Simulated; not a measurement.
**Trial structures of B3C2: starts and ends**

These are results of an electronic-structure code, DFT PBE, scalar-relativistic, plane waves, PAW, not measurements. All cells share a 420 eV cutoff and Γ-centred k meshes spaced at most about 0.3 Å⁻¹ (about 0.25 or finer for metals, 2π included). No spin polarisation in the final relaxations.

Each guess was relaxed in cell and atoms at zero pressure, within the symmetry of its start. All energies are static (0 K, no zero-point motion). Coordination counts C atoms around B (those within 1.25 times the shortest such distance or 1.15 times the sum of covalent radii, 1.27 where that leaves under three; a plus sign parts nearer from farther groups; the shortest distance is added where it exceeds 1.18 times the sum of covalent radii; a slash parts the counts of unlike sites).

```tsv
guess	made from	start group	V start (Å³/atom)	end group	V end (Å³/atom)	coordination at the end	gap on mesh (eV)	E over the lowest end (meV/atom)
1	random cell	P-6m2	9.5	P-6m2	9.6	B 3/6 from 2.3 Å	0	0
2	P2Rh3 type	P-4m2	8.4	?	?	?	?	?
3	Cu3Te2 type	P4mm	8.9	P4mm	6.8	B 1/4	0	373
4	random cell	P6/mmm	11.6	P6/mmm	20.2	B 2	0	180
5	Er3Ru2 type	P6_3/m	11.0	P6_3/m	6.9	B 1+2	0	458
```

Guess 2 as it starts:

```
B C
1.0
     2.82980    0.00000    0.00000
     0.00000    2.82980    0.00000
     0.00000    0.00000    5.24382
B C
3 2
Direct
  0.00000 0.00000 0.00000
  0.50000 0.00000 0.63162
  0.00000 0.50000 0.36838
  0.50000 0.00000 0.25601
  0.00000 0.50000 0.74399
```

Problem. Predict the end of this guess and its energy over the lowest end.

Solution. It ends in space group P-4m2 (No. 115), with a = 2.655 Å, c = 4.234 Å, 6.0 Å³/atom and no gap. It lies 0.46 eV/atom over the lowest end, within the noise of guess 5 and so the highest of the set. Counting C atoms around B, this end has B 4/1+4 and the lowest (guess 1) has B 3/6 from 2.3 Å. The lowest (guess 1) holds B–B units of three or more atoms (shortest 1.65 Å); in this end the shortest B–B distance is 2.03 Å, near bonding range too.

```cif
data_structure
_symmetry_space_group_name_H-M 'P-4m2'
_symmetry_Int_Tables_number 115
_cell_length_a 2.6552
_cell_length_b 2.6552
_cell_length_c 4.2339
_cell_angle_alpha 90.000
_cell_angle_beta 90.000
_cell_angle_gamma 90.000
_cell_volume 29.85
loop_
_atom_site_label
_atom_site_type_symbol
_atom_site_symmetry_multiplicity
_atom_site_Wyckoff_symbol
_atom_site_fract_x
_atom_site_fract_y
_atom_site_fract_z
_atom_site_occupancy
B1 B 1 a 0.00000 0.00000 0.00000 1
B2 B 2 g 0.50000 0.00000 0.63654 1
C1 C 2 g 0.50000 0.00000 0.26001 1
```

Formation energies are uncorrected and refer to the elements' standard structures at the same level.

Problem. Is the lowest end bound against the elements?

Solution. No: its formation energy is +0.67 eV/atom. The separate elements lie lower, so it is unstable against them.

For metals, differences of a few meV/atom aren't resolved. Weakly bound directions are ill-defined at this level, which has no dispersion term (P-6m2, P6/mmm, P4mm), and this can change margins and order among such cells. In P-6m2, P6/mmm, P4mm, P-4m2 an odd number of electrons in the primitive cell allows no gap without spin; a larger cell or a magnetic state could open one. The reference form of C is held partly by dispersion forces, which this level lacks. Cells relaxed within their symmetry can be saddle points. A lower structure may well exist outside this small set. Some candidate types were left out of the draw beforehand, so a known form may be missing.

Timing: 5 of the runs behind this (PBE cell relaxation; inputs of 5 to 10 atoms) took 34 s to 4.5 min of wall time each (median 2.1 min), on one thread of Intel Xeon at 2.5 GHz (Skylake/Cascade Lake). Launch command: `dft run input.yaml --threads 1 --pin off --max-ram 2560MiB --backend cpu --events-out ev --progress --plain --runs-dir out`. The hosts were shared, and the program was a development build.
